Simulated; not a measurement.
## The perfect (5,0) C nanotube

Aim: is the (5,0) C nanotube a metal or a semiconductor?

Main program and level: unnamed code; DFT PBE, plane waves, PAW; relaxation of a wire's period, in the first sound run; inputs show where later runs differ.

## Step 1: The structure

The cell holds 20 atoms: 20 C. Its edges and angles: a = 10.714 Å, b = 10.523 Å, c = 4.260 Å, α = 90.0°, β = 90.0°, γ = 90.0°. Vacuum lies along a and b. The structure's axis is c.

## Step 2: Relaxing the period

Band widths follow the bond lengths, so the wire is relaxed first. The atoms and the third cell vector are free; the box across stays fixed as vacuum. A Fermi-Dirac smearing is set since the result may be a metal. The pressure printed is a third of the stress's trace over the whole box, vacuum included; only the stress along the axis is relaxed.

The input, input.yaml:

```yaml
crystal:
  lattice:
    - [10.714, 0.0, 0.0]
    - [0.0, 10.523, 0.0]
    - [0.0, 0.0, 4.26]
  atoms:
    - { symbol: C, position: [0.352230287, 0.60931751, 0.0] }
    - { symbol: C, position: [0.352230287, 0.390668146, 0.0] }
    - { symbol: C, position: [0.556471073, 0.67688388, 0.0] }
    - { symbol: C, position: [0.556471073, 0.323101777, 0.0] }
    - { symbol: C, position: [0.68269882, 0.499992828, 0.0] }
    - { symbol: C, position: [0.352230287, 0.60931751, 0.333333333] }
    - { symbol: C, position: [0.352230287, 0.390668146, 0.333333333] }
    - { symbol: C, position: [0.556471073, 0.67688388, 0.333333333] }
    - { symbol: C, position: [0.556471073, 0.323101777, 0.333333333] }
    - { symbol: C, position: [0.68269882, 0.499992828, 0.333333333] }
    - { symbol: C, position: [0.317341796, 0.499992828, 0.5] }
    - { symbol: C, position: [0.443569543, 0.67688388, 0.5] }
    - { symbol: C, position: [0.443569543, 0.323101777, 0.5] }
    - { symbol: C, position: [0.647810329, 0.60931751, 0.5] }
    - { symbol: C, position: [0.647810329, 0.390668146, 0.5] }
    - { symbol: C, position: [0.317341796, 0.499992828, 0.833333333] }
    - { symbol: C, position: [0.443569543, 0.67688388, 0.833333333] }
    - { symbol: C, position: [0.443569543, 0.323101777, 0.833333333] }
    - { symbol: C, position: [0.647810329, 0.60931751, 0.833333333] }
    - { symbol: C, position: [0.647810329, 0.390668146, 0.833333333] }
kpoints:
  mp_grid: { grid: [1, 1, 19] }
scf:
  occupations: { method: fermi_dirac, width: 0.05 }
hamiltonian:
  xc: pbe
relax:
  cell: { fix: [a, b, alpha, beta, gamma] }
  max_steps: 45
  f_tol: 0.03
```

The run is started by

```sh
$ dft run input.yaml --threads 4 --pin off --max-ram 16384MiB --backend cpu --events-out ev --progress --plain --runs-dir out
```

Numbers of over 12 decimals in the logs are rounded to 6 here.

The log of the run:

```text
Engine: dft, aarch64-unknown-linux-gnu
Pseudopotentials: kind: paw
Pseudopotential: C, paw, valence charge 4, recommended cutoff 420 eV (normal), C.paw
Functional definition: PBE
  parameter kappa = 0.804
  parameter beta = 0.066725
  exchange = pbe_x(kappa = kappa, mu = beta*pi^2/3)
  correlation = pbe_c(beta = beta)
Crystal: 20 atoms, lattice volume = 480.287 Å³
Basis set: ecut = 420 eV, 9351 PW (Γ), exchange–correlation on 144×144×60 points (8 copies of the dense FFT grid, shifted against one another)
Bands: 60, of which v1, the nominal top of the filled ones, is band 40 counted from 1 (39 counted from 0)
Symmetry: 8 space group operations
Space group: Pmma (ITA 51), of the structure as read, at distance tolerance 7.8e-5 Å
k-points: 10 of 19
Non-local potential: C, projectors of the file, l = 0: 2, l = 1: 2, l = 2: 1
PAW form: soft (Blöchl's): semilocal exchange-correlation on the pseudo side does not see the compensation charge
PAW one-centre angular grid: C, 110 points (default); XC on 64 Gauss nodes
Initial density: superposition of atomic densities (neutral atoms: chi_scale 0, normalization atom), corrected by the library's trained network
Initial wavefunctions: pseudopotential atomic-orbital guess
Functional: x = pbe(κ = 0.804, μ = 0.219515), c = pbe(β = 0.066725)
SCF iter   1: F=—  HF=-5007.766515 eV  |F-HF|=—  |Δ(HF+E_count)|=         —  Δρ=6.27e-3  dr2=9.42e-2  ethr=1.77e-3  ⟨swp⟩=15.2  Hψ=4511  notcnv=0  defer=49
preconditioner: auto → LDOS  [metal: Δε(μ)=0.110 eV  Ē_g=14.129 eV  σ=0.050 eV  W_gap=0.48  n_scr=78 (ndim 8)  ℏωp=15.2 eV  f_vac=0.612  D(μ)=4.12/eV (n_scr^D=12)  β→1.0]
SCF iter   2: F=—  HF=-5007.791007 eV  |F-HF|=—  |Δ(HF+E_count)|=   2.45e-2  Δρ=9.54e-4  dr2=4.72e-3  ethr=1.18e-4  ⟨swp⟩=2.8  Hψ=1207  notcnv=0  defer=120
SCF iter   3: F=—  HF=-5007.790620 eV  |F-HF|=—  |Δ(HF+E_count)|=   3.87e-4  Δρ=2.28e-4  dr2=1.77e-4  ethr=5.90e-6  ⟨swp⟩=2.0  Hψ=918  notcnv=0  defer=120
SCF iter   4: F=—  HF=-5007.790667 eV  |F-HF|=—  |Δ(HF+E_count)|=   4.68e-5  Δρ=5.35e-5  dr2=2.25e-5  ethr=2.21e-7  ⟨swp⟩=2.0  Hψ=890  notcnv=0  defer=120
SCF iter   5: F=—  HF=-5007.790881 eV  |F-HF|=—  |Δ(HF+E_count)|=   2.14e-4  Δρ=1.48e-5  dr2=1.58e-6  ethr=2.81e-8  ⟨swp⟩=2.1  Hψ=848  notcnv=0  defer=120
SCF iter   6: F=-5007.790881 eV  HF=-5007.790881 eV  |F-HF|=1.54e-8  |Δ(HF+E_count)|=   2.23e-7  Δρ=2.47e-6  dr2=2.74e-8  ethr=1.25e-10  ⟨swp⟩=3.8  Hψ=2303  notcnv=0
SCF 1 converged in 6 iterations: F = -5007.790881 eV  dr2 = 2.74e-8
  greatest PAW one-centre occupation: 0.680 electrons in one spin orbital (limit 2), on the C atom at site 15 (counted from 0), in its partial waves of l = 0
relax step   1: F+E_penalty+E_count = -5007.79088054 eV  Δ(F+E_penalty+E_count) = +0.000e0 eV  max|allowed force component| = 1.278e0 eV/Å  Δτ_max = 0.0000 Å  P = +6.223 GPa  Ω = 480.287 Å³  fix = [a, b, alpha, beta, gamma]  reactions: a +7.997, b +8.002 GPa  (6 SCF iters, dr2 threshold 1.00e-7 eV, accepted)
Crystal: 20 atoms, lattice volume = 480.043 Å³
Basis set: ecut = 420 eV, 9343 PW (Γ), exchange–correlation on 144×144×60 points (8 copies of the dense FFT grid, shifted against one another)
Initial density: handed on by an earlier stage of this run
Initial wavefunctions: those handed on with the density
iter 1 solved again at ethr=9.16e-4 eV; its pass at ethr=3.10e-3 eV (dr2=7.33e-1 eV) is discarded
SCF iter   1: F=—  HF=-5008.859381 eV  |F-HF|=—  |Δ(HF+E_count)|=         —  Δρ=1.27e-2  dr2=7.01e-1  ethr=9.16e-4  ⟨swp⟩=3.5  Hψ=2632  notcnv=0
preconditioner: auto → LDOS  [metal: Δε(μ)=0.085 eV  Ē_g=13.691 eV  σ=0.050 eV  W_gap=0.39  n_scr=78 (ndim 8)  ℏωp=15.2 eV  f_vac=0.598  D(μ)=5.04/eV (n_scr^D=20)  β→1.0]
SCF iter   2: F=—  HF=-5008.755570 eV  |F-HF|=—  |Δ(HF+E_count)|=   1.04e-1  Δρ=6.53e-3  dr2=3.55e-1  ethr=8.76e-4  ⟨swp⟩=4.1  Hψ=1628  notcnv=0  defer=41
SCF iter   3: F=—  HF=-5008.657860 eV  |F-HF|=—  |Δ(HF+E_count)|=   9.77e-2  Δρ=7.57e-4  dr2=1.49e-3  ethr=4.44e-4  ⟨swp⟩=2.8  Hψ=994  notcnv=0  defer=79
SCF iter   4: F=—  HF=-5008.658350 eV  |F-HF|=—  |Δ(HF+E_count)|=   4.90e-4  Δρ=1.17e-4  dr2=7.37e-5  ethr=1.86e-6  ⟨swp⟩=2.0  Hψ=1017  notcnv=0  defer=96
SCF iter   5: F=—  HF=-5008.658388 eV  |F-HF|=—  |Δ(HF+E_count)|=   3.73e-5  Δρ=2.38e-5  dr2=4.37e-6  ethr=9.22e-8  ⟨swp⟩=2.0  Hψ=844  notcnv=0  defer=97
SCF iter   6: F=-5008.658388 eV  HF=-5008.658388 eV  |F-HF|=2.18e-8  |Δ(HF+E_count)|=   1.09e-7  Δρ=5.82e-6  dr2=1.94e-7  ethr=2.50e-9  ⟨swp⟩=5.0  Hψ=2091  notcnv=0
SCF 2 converged in 6 iterations: F = -5008.658388 eV  dr2 = 1.94e-7
  greatest PAW one-centre occupation: 0.672 electrons in one spin orbital (limit 2), on the C atom at site 15 (counted from 0), in its partial waves of l = 0
relax step   2: F+E_penalty+E_count = -5008.65838763 eV  Δ(F+E_penalty+E_count) = -8.675e-1 eV  max|allowed force component| = 7.747e-1 eV/Å  Δτ_max = 0.0527 Å  P = +2.152 GPa  Ω = 480.043 Å³  energy of the carried Pulay correction = +3.055e-4 eV  fix = [a, b, alpha, beta, gamma]  reactions: a +2.876, b +2.879 GPa  (6 SCF iters, dr2 threshold 2.00e-6 eV, accepted)
Crystal: 20 atoms, lattice volume = 480.181 Å³
iter 1 solved again at ethr=2.39e-4 eV; its pass at ethr=3.10e-3 eV (dr2=1.91e-1 eV) is discarded
SCF iter   1: F=—  HF=-5008.877262 eV  |F-HF|=—  |Δ(HF+E_count)|=         —  Δρ=6.55e-3  dr2=1.87e-1  ethr=2.39e-4  ⟨swp⟩=4.1  Hψ=2600  notcnv=0
preconditioner: auto → LDOS  [metal: Δε(μ)=0.076 eV  Ē_g=13.636 eV  σ=0.050 eV  W_gap=0.36  n_scr=78 (ndim 8)  ℏωp=15.2 eV  f_vac=0.594  D(μ)=5.47/eV (n_scr^D=20)  β→1.0]
SCF iter   2: F=—  HF=-5008.843223 eV  |F-HF|=—  |Δ(HF+E_count)|=   3.40e-2  Δρ=3.28e-3  dr2=8.66e-2  ethr=2.34e-4  ⟨swp⟩=4.6  Hψ=1420  notcnv=0  defer=2
SCF iter   3: F=—  HF=-5008.821084 eV  |F-HF|=—  |Δ(HF+E_count)|=   2.21e-2  Δρ=3.83e-4  dr2=4.81e-4  ethr=1.08e-4  ⟨swp⟩=3.1  Hψ=1092  notcnv=0
SCF iter   4: F=—  HF=-5008.821408 eV  |F-HF|=—  |Δ(HF+E_count)|=   3.23e-4  Δρ=7.14e-5  dr2=2.64e-5  ethr=6.02e-7  ⟨swp⟩=2.0  Hψ=1168  notcnv=0  defer=17
SCF iter   5: F=—  HF=-5008.821425 eV  |F-HF|=—  |Δ(HF+E_count)|=   1.76e-5  Δρ=1.56e-5  dr2=2.40e-6  ethr=2.50e-9  ⟨swp⟩=5.0  Hψ=2195  notcnv=0
SCF iter   6: F=-5008.821425 eV  HF=-5008.821425 eV  |F-HF|=1.82e-8  |Δ(HF+E_count)|=   1.19e-7  Δρ=3.84e-6  dr2=7.43e-8  ethr=2.50e-9  ⟨swp⟩=4.0  Hψ=1760  notcnv=0
SCF 3 converged in 6 iterations: F = -5008.821425 eV  dr2 = 7.43e-8
  greatest PAW one-centre occupation: 0.668 electrons in one spin orbital (limit 2), on the C atom at site 15 (counted from 0), in its partial waves of l = 0
relax step   3: F+E_penalty+E_count = -5008.82142545 eV  Δ(F+E_penalty+E_count) = -1.630e-1 eV  max|allowed force component| = 2.789e-1 eV/Å  Δτ_max = 0.0275 Å  P = +0.213 GPa  Ω = 480.181 Å³  energy of the carried Pulay correction = +1.321e-4 eV  fix = [a, b, alpha, beta, gamma]  reactions: a +0.356, b +0.354 GPa  (6 SCF iters, dr2 threshold 2.00e-6 eV, accepted)
[...]
relax step   4: F+E_penalty+E_count = -5008.82868135 eV  Δ(F+E_penalty+E_count) = -7.256e-3 eV  max|allowed force component| = 7.668e-2 eV/Å  Δτ_max = 0.0042 Å  P = -0.013 GPa  Ω = 480.634 Å³  energy of the carried Pulay correction = -4.338e-4 eV  fix = [a, b, alpha, beta, gamma]  reactions: a +0.036, b +0.050 GPa  (4 SCF iters, dr2 threshold 2.00e-6 eV, accepted)
[...]
relax step   5: F+E_penalty+E_count = -5008.83026183 eV  Δ(F+E_penalty+E_count) = -1.580e-3 eV  max|allowed force component| = 1.856e-2 eV/Å  Δτ_max = 0.0045 Å  P = +0.061 GPa  Ω = 479.993 Å³  energy of the carried Pulay correction = +3.680e-4 eV  fix = [a, b, alpha, beta, gamma]  reactions: a -0.053, b +0.007 GPa  (5 SCF iters, dr2 threshold 3.68e-7 eV, accepted)
[...]
relax step   6: F+E_penalty+E_count = -5008.83014104 eV  Δ(F+E_penalty+E_count) = +1.208e-4 eV  max|allowed force component| = 9.929e-3 eV/Å  Δτ_max = 0.0006 Å  P = -0.012 GPa  Ω = 480.281 Å³  energy of the carried Pulay correction = +6.941e-6 eV  fix = [a, b, alpha, beta, gamma]  reactions: a -0.021, b -0.020 GPa  (4 SCF iters, dr2 threshold 1.30e-7 eV, accepted)
Initial wavefunctions: pseudopotential atomic-orbital guess (no wavefunctions were taken with the density)
iter 1 solved again at ethr=8.12e-7 eV; its pass at ethr=3.10e-3 eV (dr2=6.50e-4 eV) is discarded
SCF iter   1: F=—  HF=-5008.829930 eV  |F-HF|=—  |Δ(HF+E_count)|=         —  Δρ=3.24e-6  dr2=8.65e-8  ethr=8.12e-7  ⟨swp⟩=7.5  Hψ=6070  notcnv=0  defer=4
eigensolver tolerance schedule: the retry pair's looser diagonalisation over-reported the residual by 7506.62 of it (diagonalisation noise at an unbounded share of the residual, at the tolerance the schedule requests for it); recorded, not acted on — ethr = c·dr2/N_el stays at c = 1.0e-1
SCF iter   2: F=—  HF=-5008.830141 eV  |F-HF|=—  |Δ(HF+E_count)|=   2.11e-4  Δρ=2.68e-6  dr2=2.71e-8  ethr=1.08e-10  ⟨swp⟩=3.9  Hψ=1544  notcnv=0  defer=1
SCF iter   3: F=—  HF=-5008.830141 eV  |F-HF|=—  |Δ(HF+E_count)|=   1.32e-9  Δρ=7.72e-7  dr2=3.87e-9  ethr=3.39e-11  ⟨swp⟩=2.0  Hψ=828  notcnv=0  defer=1
SCF iter   4: F=—  HF=-5008.830141 eV  |F-HF|=—  |Δ(HF+E_count)|=  8.13e-10  Δρ=3.17e-7  dr2=3.56e-10  ethr=4.84e-12  ⟨swp⟩=2.0  Hψ=891  notcnv=0  defer=1
SCF iter   5: F=-5008.830141 eV  HF=-5008.830141 eV  |F-HF|=2.00e-11  |Δ(HF+E_count)|=  1.09e-11  Δρ=1.30e-7  dr2=4.95e-11  ethr=1.00e-12  ⟨swp⟩=5.0  Hψ=2004  notcnv=0
SCF 7 converged in 5 iterations: F = -5008.830141 eV  dr2 = 4.95e-11
relax step   7: F+E_penalty+E_count = -5008.83014110 eV  Δ(F+E_penalty+E_count) = -5.766e-8 eV  max|allowed force component| = 9.922e-3 eV/Å  Δτ_max = 0.0000 Å  P = -0.006 GPa  Ω = 480.281 Å³  fix = [a, b, alpha, beta, gamma]  reactions: a -0.003, b -0.011 GPa  stress off target by 5.81e-3 GPa on what of the cell is left free  SCF on the basis re-selected at this cell (its energy is not comparable with the rows above)  (5 SCF iters)
basis re-selected at this cell: Δ(F+E_penalty+E_count) = -5.766e-8 eV, ΔP = +0.005 GPa vs the last step (what re-selecting the basis moved, of the pressure what is left beyond the Pulay correction that the steps carried, after the strain that the cell walked since its last selection, with what the two solves' SCF thresholds leave and, on support functions, any second-order correction that the steps lacked; it is no m [...]
SCF converged after 5 iterations
Free energy (F): -5008.830141 eV
Harris-Foulkes:  -5008.830141 eV  (|F-HF|=2.00e-11)
Internal energy: -5008.791337 eV  (E = F + TS)
E sigma→0 (E₀):  -5008.810739 eV
Entropy (-TS):   -0.038804 eV (-1.940 meV/atom)
Fermi energy:    -0.850900 eV
--- Per-component energies (eV) ---
  E_band       = -747.760926
  E_kinetic    = 1808.252386
  E_local      = -16188.890243  (includes V_loc(G=0)·N_el)
  E_nonlocal   = 544.154250
  E_hartree    = 7202.615341
  E_xc         = -955.342074
  E_vxc        = -1182.529197  (∫ρ·V_xc dr)
  E_paw        = -1985.207567  (= ΣΔE_a)
  E_vpaw       = -133.978450  (= ΣTr[D̂ρ^β])
  E_aug_tail   = 0.000154  (compensation charges beyond the density's cutoff)
  E_ewald      = 4565.626416
  E_smearing   = -0.038804  (= −TS)
  E_closure    = 0.000000  (closes the sum)
  Σ components = -5008.830141   (vs F -5008.830141, Δ=0.00e0)
--- Forces (eV/Å), atoms counted from 1 ---
  atom   1  C     -0.00065355    -0.00175765     0.00044123
  atom   2  C     -0.00065355     0.00175765     0.00044123
  atom   3  C      0.00226331     0.00164042     0.00992198
  atom   4  C      0.00226331    -0.00164042     0.00992198
  atom   5  C     -0.00180276     0.00000000    -0.00497201
  atom   6  C     -0.00065355    -0.00175765    -0.00044123
  atom   7  C     -0.00065355     0.00175765    -0.00044123
  atom   8  C      0.00226331     0.00164042    -0.00992198
  atom   9  C      0.00226331    -0.00164042    -0.00992198
  atom  10  C     -0.00180276     0.00000000     0.00497201
  atom  11  C      0.00180276     0.00000000    -0.00497201
  atom  12  C     -0.00226331     0.00164042     0.00992198
  atom  13  C     -0.00226331    -0.00164042     0.00992198
  atom  14  C      0.00065355    -0.00175765     0.00044123
  atom  15  C      0.00065355     0.00175765     0.00044123
  atom  16  C      0.00180276     0.00000000     0.00497201
  atom  17  C     -0.00226331     0.00164042    -0.00992198
  atom  18  C     -0.00226331    -0.00164042    -0.00992198
  atom  19  C      0.00065355    -0.00175765    -0.00044123
  atom  20  C      0.00065355     0.00175765    -0.00044123
  max |Σ_I F_I| component: 5.20e-18 eV/Å
--- Stress (GPa, compression-positive) ---
       -0.002570       0.000000       0.000000
        0.000000      -0.010772       0.000000
        0.000000       0.000000      -0.005806
  P = ⅓ Tr σ = -0.0064 GPa (-0.064 kbar)
--- Relaxed structure (6 steps of the walk, 6 accepted, 1 SCFs on fresh bases) ---
  F+E_penalty+E_count = -5008.83014110 eV   max|allowed force component| = 9.922e-3 eV/Å   (the final SCF, on the basis selected at the relaxed cell)
  cell:  # Å, volume = 480.2814 Å³
    - [10.714, 0.0, 0.0]
    - [0.0, 10.523, 0.0]
    - [0.0, 0.0, 4.259951]
  atoms:
    - { symbol: C, position: [0.346220, 0.613966, 0.00147406] }
    - { symbol: C, position: [0.346220, 0.386034, 0.00147406] }
    - { symbol: C, position: [0.558888, 0.684745, 0.0015713] }
    - { symbol: C, position: [0.558888, 0.315255, 0.0015713] }
    - { symbol: C, position: [0.689923, 0.5, 0.00144442] }
    - { symbol: C, position: [0.346220, 0.613966, 0.331859] }
    - { symbol: C, position: [0.346220, 0.386034, 0.331859] }
    - { symbol: C, position: [0.558888, 0.684745, 0.331762] }
    - { symbol: C, position: [0.558888, 0.315255, 0.331762] }
    - { symbol: C, position: [0.689923, 0.5, 0.331889] }
    - { symbol: C, position: [0.310118, 0.5, 0.501444] }
    - { symbol: C, position: [0.441153, 0.684745, 0.501571] }
    - { symbol: C, position: [0.441153, 0.315255, 0.501571] }
    - { symbol: C, position: [0.653821, 0.613966, 0.501474] }
    - { symbol: C, position: [0.653821, 0.386034, 0.501474] }
    - { symbol: C, position: [0.310118, 0.5, 0.831889] }
    - { symbol: C, position: [0.441153, 0.684745, 0.831762] }
    - { symbol: C, position: [0.441153, 0.315255, 0.831762] }
    - { symbol: C, position: [0.653821, 0.613966, 0.831859] }
    - { symbol: C, position: [0.653821, 0.386034, 0.831859] }
```

Elapsed: 31 s, on 4 threads of Arm Neoverse V1, shared host; peak memory 1.1 GiB.

Relaxation path:

```csv
step,energy less that of the first step (eV),largest force component (eV/Å)
1,0.0000,1.2781
2,-0.8675,0.7747
3,-1.0305,0.2789
4,-1.0378,0.0767
5,-1.0394,0.0186
6,-1.0393,0.0099
7*,-1.0393,0.0099
```

Relaxation steps marked * repeat the geometry before them on a plane-wave basis chosen anew for their cell, so energy and pressure can jump there.

The run keeps the 8 symmetry operations that it works with, so distortions that break them were not tested.

The atoms that moved most (Å):

| atom | dx | dy | dz | length |
| --- | --- | --- | --- | --- |
| C18 | -0.026 | -0.083 | -0.007 | 0.087 |
| C13 | -0.026 | -0.083 | 0.007 | 0.087 |
| C9 | 0.026 | -0.083 | -0.007 | 0.087 |
| C4 | 0.026 | -0.083 | 0.007 | 0.087 |
| C17 | -0.026 | 0.083 | -0.007 | 0.087 |
| C12 | -0.026 | 0.083 | 0.007 | 0.087 |
| C8 | 0.026 | 0.083 | -0.007 | 0.087 |
| C3 | 0.026 | 0.083 | 0.007 | 0.087 |

The relaxed structure:

```cif
data_structure
_symmetry_space_group_name_H-M 'P 1'
_symmetry_Int_Tables_number 1
_cell_length_a 10.7140
_cell_length_b 10.5230
_cell_length_c 4.2600
_cell_angle_alpha 90.000
_cell_angle_beta 90.000
_cell_angle_gamma 90.000
_cell_volume 480.28
loop_
_atom_site_label
_atom_site_type_symbol
_atom_site_fract_x
_atom_site_fract_y
_atom_site_fract_z
_atom_site_occupancy
C1 C 0.34622 0.61397 0.00147 1
C2 C 0.34622 0.38603 0.00147 1
C3 C 0.55889 0.68474 0.00157 1
C4 C 0.55889 0.31526 0.00157 1
C5 C 0.68992 0.50000 0.00144 1
C6 C 0.34622 0.61397 0.33186 1
C7 C 0.34622 0.38603 0.33186 1
C8 C 0.55889 0.68474 0.33176 1
C9 C 0.55889 0.31526 0.33176 1
C10 C 0.68992 0.50000 0.33189 1
C11 C 0.31012 0.50000 0.50144 1
C12 C 0.44115 0.68474 0.50157 1
C13 C 0.44115 0.31526 0.50157 1
C14 C 0.65382 0.61397 0.50147 1
C15 C 0.65382 0.38603 0.50147 1
C16 C 0.31012 0.50000 0.83189 1
C17 C 0.44115 0.68474 0.83176 1
C18 C 0.44115 0.31526 0.83176 1
C19 C 0.65382 0.61397 0.83186 1
C20 C 0.65382 0.38603 0.83186 1
```

Numbers from this step:

```yaml
energy_at_zero_smearing: -5008.8107 eV
cell_length_along_the_wire: 4.260 Å
```

The cell's length comes to 4.260 Å with spin left out.

(Part 1 of 3 ends here.)

[Logs are printed without paths, hosts, clocks, repeated set-up lines and the standing remarks that a program may print on its own settings, such as how far it seeks lower states.]

[Hosts, paths, dates, database ids (printed as entryN), source tags and the programs' standing remarks are cut or masked in the printed files.]
